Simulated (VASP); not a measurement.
# GaN: G0W0 on PBE, by k mesh and long-wave term of the screening

GaN, F-43m (no. 216), 2 atoms in the cell. PBE, GW; PAW potentials Ga_d_GW, N_GW (PBE set).

| k mesh | Long-wave term of the screening | Quasiparticle gap on the mesh (eV) | Gap of the starting point on the mesh (eV) | Quasiparticle gap at the zone centre (eV) | Starting gap at the zone centre (eV) | Correction of the gap between the band edges on the mesh (eV) | Time (s) |
|---|---|---|---|---|---|---|---|
| 3 × 3 × 3 | perturbation theory (k.p) | 2.60 | 1.66 | 2.60 | 1.66 | 0.94 | 6.5 |
| 3 × 3 × 3 | finite differences along k (LPEAD) | 3.12 | 1.66 | 3.12 | 1.66 | 1.46 | 6.4 |
| 4 × 4 × 4 | perturbation theory (k.p) | 2.77 | 1.71 | 2.77 | 1.71 | 1.07 | 13 |
| 4 × 4 × 4 | finite differences along k (LPEAD) | 3.02 | 1.71 | 3.02 | 1.71 | 1.31 | 13 |
| 6 × 6 × 6 | perturbation theory (k.p) | 2.86 | 1.73 | 2.86 | 1.73 | 1.14 | 43 |
| 6 × 6 × 6 | finite differences along k (LPEAD) | 2.92 | 1.73 | 2.92 | 1.73 | 1.19 | 49 |

Limits: rows 1, 2: the gaps are those between levels on the mesh, so a band edge that lies off it isn't seen; an odd mesh misses the points of the zone boundary, where band edges often lie; rows 3, 4, 5, 6: the gaps are those between levels on the mesh, so a band edge that lies off it isn't seen.

## Input of the first row

INCAR.step1:
```
SYSTEM = GaN
  PREC = Accurate
  ENCUT = 500
  ISMEAR = 0
  SIGMA = 0.05
  LASPH = .TRUE.
  LREAL = .FALSE.
  GGA = PE
  ALGO = Normal
  EDIFF = 1E-8
  NELM = 150
  LWAVE = .TRUE.
  LCHARG = .FALSE.
  KPAR = 4
```

INCAR.step2, as INCAR.step1 but for:
```
- ALGO = Normal
- NELM = 150
+ ALGO = Exact
+ NELM = 1
+ ISTART = 1
+ NBANDS = 68
+ LOPTICS = .TRUE.
```

INCAR.step3:
```
SYSTEM = GaN
  PREC = Accurate
  ENCUT = 500
  ISMEAR = 0
  SIGMA = 0.05
  LASPH = .TRUE.
  LREAL = .FALSE.
  GGA = PE
  ALGO = EVGW0
  NBANDS = 68
  NBANDSGW = 13
  ENCUTGW = 130
  NOMEGA = 50
  PRECFOCK = Fast
  ISTART = 1
  LWAVE = .FALSE.
  LCHARG = .FALSE.
  NELMGW = 1
  OMEGAMAX = 20
  KPAR = 4
```

KPOINTS:
```
k-points
0
Gamma
  3 3 3
```

POSCAR:
```
GaN
1.0
    0.0000000000      2.2535006075      2.2535006075
    2.2535006075      0.0000000000      2.2535006075
    2.2535006075      2.2535006075      0.0000000000
Ga N
1 1
Direct
    0.0000000000      0.0000000000      0.0000000000
    0.2500000000      0.2500000000      0.2500000000
```

Commands (each step's output is kept before the next begins):
```
cat potpaw_PBE.64/Ga_d_GW/POTCAR potpaw_PBE.64/N_GW/POTCAR > POTCAR
cp INCAR.step1 INCAR
mpirun -np 4 vasp_std > vasp.out
cp INCAR.step2 INCAR
mpirun -np 4 vasp_std > vasp.out
cp INCAR.step3 INCAR
mpirun -np 4 vasp_std > vasp.out
```

Changes of the last row against the first:
```
(step 2)
+ LPEAD = True
(KPOINTS)
-  3 3 3
+  6 6 6
```

VASP 6.6.1 took 6.5 s on 4 cores (Intel Xeon 6975P-C (Granite Rapids)), a shared host.
